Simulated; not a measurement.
TlI (CsCl type), relaxed with r2SCAN, was run in a PAW code under altered settings. All numbers are computed, without spin polarisation but where a row says otherwise.

```
Tl I
1.0
     4.24414    0.00000    0.00000
     0.00000    4.24414    0.00000
     0.00000    0.00000    4.24414
Tl I
1 1
Direct
  0.00000 0.00000 0.00000
  0.50000 0.50000 0.50000
```

The base run's other keys:
```yaml
kpoints:
  mp_grid: { grid: [4, 4, 4] }
hamiltonian:
  xc: r2scan
scf:
  occupations: { method: fixed }
  n_extra_bands: 4
```

It takes 6 iterations with 1935 plane waves at 500 eV and 10 k points, and leaves a mean stress of +0.13 GPa. The gap over this mesh is 2.157 eV.

Outcomes, with energy and stress as changes against the base:
```csv
setting,outcome,ΔF (meV/atom),Δ mean stress (GPa),gap on the mesh (eV),iterations
scf.max_iter: 1,not converged,–,–,–,1
basis.ecutwfc: 900,converged,-1.5,0.00,2.157,6
scf.occupations: gaussian 0.2,converged,0.0,0.00,2.157,6
scf.max_iter: 5,not converged,–,–,–,5
scf.occupations: fermi_dirac 0.05,converged,0.0,0.00,2.157,6
basis.ecutwfc: 500,converged,0.0,0.00,2.157,6
basis.ecutrho_ratio: 2,"converged, warned",-0.5,+0.02,2.157,6
scf.mixing.beta: -0.3,refused,–,–,–,–
scf.mixing.ndim: 2,converged,0.0,0.00,2.157,7
scf.mixing.beta: 1.9,refused,–,–,–,–
hamiltonian.pseudopotentials: nc (cutoff then 1230 eV),converged,–,0.00,2.163,7
hamiltonian.xc: b3pw,refused,–,–,–,–
hamiltonian.xc: lda (cutoff then 420 eV),converged,–,-2.60,1.695,6
```
A dash marks a value that wasn't obtained or can't be compared. Stress is positive in compression.

- scf.max_iter: 1. No converged result was reached. It stopped after 1 iteration; the base needs 6. Nothing that it printed is a property of the solid. Error: did not converge after 1 iteration: dr2 = 2.11e-2 (threshold 1.00e-7), under the density mixer `msr1`, which `scf.mixing.algorithm: auto` chose by the deck's other keys (type `scf.mixing.algorithm: msr1` to keep it) […]
- basis.ecutwfc: 900. 4697 plane waves in place of 1935. The free energy moves by -1.5 meV an atom, the mean stress by 0.00 GPa and the gap on the mesh by 0.000 eV (to 2.157). The base cutoff was converged to that degree.
- scf.max_iter: 5. The calculation stopped without meeting its thresholds. It stopped after 5 iterations; the base needs 6. Nothing that it printed is a property of the solid. Error: did not converge after 5 iterations: dr2 = 9.15e-7 (threshold 1.00e-7), under the density mixer `msr1`, which `scf.mixing.algorithm: auto` chose by the deck's other keys (type `scf.mixing.algorithm: msr1` to keep it) […]
- basis.ecutrho_ratio: 2. Energy, stress and gap stay within 1 meV an atom, 0.1 GPa and 0.005 eV of the base. The result hardly depends on this setting here. Warned: cutoff below recommended.
- scf.mixing.beta: -0.3. The program doesn't start. Error: invalid value for `scf.mixing.beta`: must be finite and in (0, 1]; got -0.3
- scf.mixing.beta: 1.9. It is rejected at once. Error: invalid value for `scf.mixing.beta`: must be finite and in (0, 1]; got 1.9
- hamiltonian.pseudopotentials: nc. Another set of potentials replaces the default one; the cutoff becomes 1230 eV and the cell holds 30 electrons (base 30). The mean stress moves by 0.00 GPa and the gap on the mesh by +0.006 eV (to 2.163). Totals and absolute levels hang on the potentials; gap and stress can be compared.
- hamiltonian.xc: b3pw. The input is refused before any iteration. Error: YAML parse error: line 12 column 7: hamiltonian.xc: unknown variant `b3pw`, expected one of […]
- hamiltonian.xc: lda. The cutoff follows the functional, from 500 to 420 eV. The mean stress moves by -2.60 GPa and the gap on the mesh by -0.462 eV (to 1.695). It's another functional on the same cell, so totals aren't comparable.

Within 1 meV an atom, 0.1 GPa and 0.005 eV of the base stay: scf.occupations: gaussian 0.2; scf.occupations: fermi_dirac 0.05; basis.ecutwfc: 500; basis.ecutrho_ratio: 2; scf.mixing.ndim: 2.

Spin-orbit coupling is left out; in compounds of Pb, Bi, Tl or Hg it can lower a gap by up to about 1 eV, split its edges or invert the bands.

Cost: 11 of the runs behind this (inputs of 2 atoms; 2 unconverged or failed) lasted 1.5 to 9.7 s of wall time each (median 2.8 s), on 4 threads (processor not recorded). Among them: r2SCAN single point, 3.4 s. Launch command: `dft run input.yaml --threads 4 --pin off --max-ram 3686MiB --backend cpu --events-out ev --progress --plain --runs-dir out`. The program was a development build.
